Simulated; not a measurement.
Structure: HfOSe as a Janus 1T monolayer, at its r2SCAN minimum. In-plane lattice: a = 3.454 Å, b = 3.454 Å, γ = 120.0°; thickness between the outer nuclei 2.52 Å. Around Hf lie 3 O at 2.15 Å and 3 Se at 2.64 Å; around O lie 3 Hf at 2.15 Å; around Se lie 3 Hf at 2.64 Å.

```
CELL_PARAMETERS angstrom
3.45389 0.00000 0.00000
-1.72695 2.99116 0.00000
0.00000 0.00000 30.04169
ATOMIC_POSITIONS crystal
Hf 0.00000 0.00000 0.30987
O 0.33333 0.66667 0.33644
Se 0.66667 0.33333 0.25243
```
Periodic in the plane only; c spans the vacuum.

The questions ask for values computed with an electronic-structure code on this geometry. Simulation only: non-magnetic, and no claim that this is the phase found in nature.

Task: Is there a gap with PBE, and of what kind?

Result: PBE gives an indirect gap of 1.20 eV, from Γ to Γ–M (0.80 of the way from Γ); the least direct gap is 1.76 eV at Γ.

Task: Estimate the gap with HSE06 on 6×6×1.

Result: The HSE06 gap is indirect, 1.99 eV (Γ to Γ–M (0.80 of the way from Γ)), below the direct gap of 2.64 eV at Γ. The gap differs by +0.79 eV from PBE's.

Task: Estimate the gap with HSE06+SOC on 6×6×1.

Result: With HSE06+SOC the valence top lies at Γ and the conduction bottom at Γ–M (0.80 of the way from Γ), 1.79 eV higher; the smallest vertical gap, at Γ, is 2.40 eV. Spin-orbit coupling itself accounts for -0.21 eV. The gap differs by +0.59 eV from PBE's.

Task: What does r2SCAN0 give for the gap (6×6×1 mesh)?

Result: r2SCAN0 gives an indirect gap of 2.92 eV, from Γ to Γ–M (0.80 of the way from Γ); the least direct gap is 3.55 eV at Γ. The gap differs by +1.72 eV from PBE's.

Only the levels marked +SOC include spin-orbit coupling.

Where an edge lies off the special points, it is a point of the mesh or the k point where a search put PBE's edge or least direct gap, reused for the other functionals, whose own edges may lie a little apart.

The meshes of the hybrids are coarse, so their gaps aren't converged to the digits shown.

Set aside, since their points miss a band edge that the other levels read or their mesh is too coarse: LC-ωPBE.

Time and hardware: 6 timed runs behind this (inputs of 3 atoms) needed 15 to 85 s of wall time each (median 43 s), on 2 threads of AMD EPYC 7R13 (Zen 3), plus one NVIDIA H100 GPU for 5 of the runs. Of these: PBE band structure, 15 s on 2 threads; r2SCAN relaxation, 17 s on one NVIDIA H100 GPU, with 2 threads; PBE relaxation, 36 s on one NVIDIA H100 GPU, with 2 threads; HSE06 single point, 50 s on one NVIDIA H100 GPU, with 2 threads; r2SCAN0 single point, 85 s on one NVIDIA H100 GPU, with 2 threads. The times give a sense of scale, and aren't a controlled comparison. The hosts were shared with other jobs. The program was a development build.
